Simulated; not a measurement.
# Relaxing Sn2Pt

All numbers below come from an electronic-structure code, DFT PBE, scalar-relativistic, plane waves, PAW. Cutoff 420 eV, Γ-centred k mesh, Gaussian smearing, no spin polarisation in the final step.

Sn2Pt was placed on the cuprite structure type (Pn-3m, No. 224), with Pt in place of O, Sn in place of Cu, at a guessed volume.

```
Sn Pt
1.0
     5.20593    0.00000    0.00000
     0.00000    5.20593    0.00000
     0.00000    0.00000    5.20593
Sn Pt
4 2
Cartesian
  1.3015 1.3015 1.3015
  1.3015 3.9044 3.9044
  3.9044 3.9044 1.3015
  3.9044 1.3015 3.9044
  0.0000 0.0000 0.0000
  2.6030 2.6030 2.6030
```

Steps on the 4×4×4 mesh (6 atoms). 8 of 8 steps are shown, and the free energy counts from the last. Trial steps that were taken back and renewals of the plane-wave basis can be among the rows.

```tsv
step	ΔF (meV/atom)	V (Å³/atom)	P (GPa)
1	983.9	23.51	45.99
2	289.7	27.12	18.92
3	52.4	30.37	5.96
4	14.2	32.14	1.38
5	11.9	32.79	-0.03
6	0.4	32.79	0.46
7	0.1	33.02	0.06
8	0.0	33.02	0.05
```

A final relaxation ran on a 6×6×6 mesh. The relaxed crystal, Pn-3m (No. 224):

```cif
data_structure
_symmetry_space_group_name_H-M 'Pn-3m:1'
_symmetry_Int_Tables_number 224
_cell_length_a 5.8358
_cell_length_b 5.8358
_cell_length_c 5.8358
_cell_angle_alpha 90.000
_cell_angle_beta 90.000
_cell_angle_gamma 90.000
_cell_volume 198.75
loop_
_atom_site_label
_atom_site_type_symbol
_atom_site_symmetry_multiplicity
_atom_site_Wyckoff_symbol
_atom_site_fract_x
_atom_site_fract_y
_atom_site_fract_z
_atom_site_occupancy
Sn1 Sn 4 b 0.25000 0.25000 0.25000 1
Pt1 Pt 2 a 0.00000 0.00000 0.00000 1
```

For Sn2Pt, the volume per atom is 33.12 Å³. The density is 7.23 g/cm³. The energy over the elements is 0.16 eV/atom and the gap on the 6×6×6 mesh is 0 eV (a metal).

Formation energies are uncorrected and refer to the elements' standard structures at the same level.

The final run used a 6×6×6 mesh on its 6-atom cell and 0.10 eV smearing. The k mesh leaves about 4 meV/atom of noise in metals. Spin–orbit coupling is left out.

Symmetry constrained the relaxation, so the result can be a saddle point.

Cost: 3 runs of about 3.2 core-minutes in all, on Intel Xeon Platinum 8259CL (Skylake/Cascade Lake) (shared hosts).